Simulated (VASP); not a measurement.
**ZnS (strained zincblende): one PBE single-point calculation in two programs**

```cif
data_structure
_symmetry_space_group_name_H-M 'P 1'
_symmetry_Int_Tables_number 1
_cell_length_a 3.7533
_cell_length_b 3.7533
_cell_length_c 3.8100
_cell_angle_alpha 59.499
_cell_angle_beta 59.499
_cell_angle_gamma 61.002
_cell_volume 37.93
loop_
_atom_site_label
_atom_site_type_symbol
_atom_site_fract_x
_atom_site_fract_y
_atom_site_fract_z
_atom_site_occupancy
Zn1 Zn 0.00000 0.00000 0.00000 1
S1 S 0.25000 0.25000 0.25000 1
```

The two codes use different PAW datasets and cutoffs. VASP's cell holds 18 valence electrons and the unnamed code's 18. The unnamed code's stress includes a Pulay correction; VASP's doesn't.

Cutoffs: 520 eV in VASP, 420 eV in the unnamed code. k meshes: 8×8×8 and 8×8×8.

```json
{"": "gap between bands v and c", "VASP": "2.22 eV", "unnamed code": "2.21 eV"}
{"": "least direct gap", "VASP": "2.22 eV", "unnamed code": "2.21 eV"}
{"": "pressure", "VASP": "5.0 GPa", "unnamed code": "4.8 GPa"}
```

Band v is the last that the valence electrons fill when counted band by band, and c is the next. Levels in eV from the top of v, the unnamed code:

```csv
point,v−1,v,c,c+1
Γ,-0.10,0.00,2.21,6.27
X,-2.54,-2.54,3.14,3.79
K,-3.37,-1.94,4.09,6.05
L,-1.08,-0.91,3.30,6.67
W,-3.00,-2.94,5.54,6.04
```

VASP:

```
point    v−1      v     c   c+1
    Γ  -0.10   0.00  2.22  6.30
    X  -2.54  -2.54  3.14  3.80
    K  -3.37  -1.93  4.10  6.07
    L  -1.07  -0.91  3.31  6.70
    W  -2.99  -2.94  5.55  6.06
```

The PBE single point behind this (2 atoms in its input) took 28 s (wall time) on one MPI rank of Intel Xeon Platinum 8488C. The command was `mpirun -np 1 vasp_std`. The host was shared with other jobs, which can slow a run.
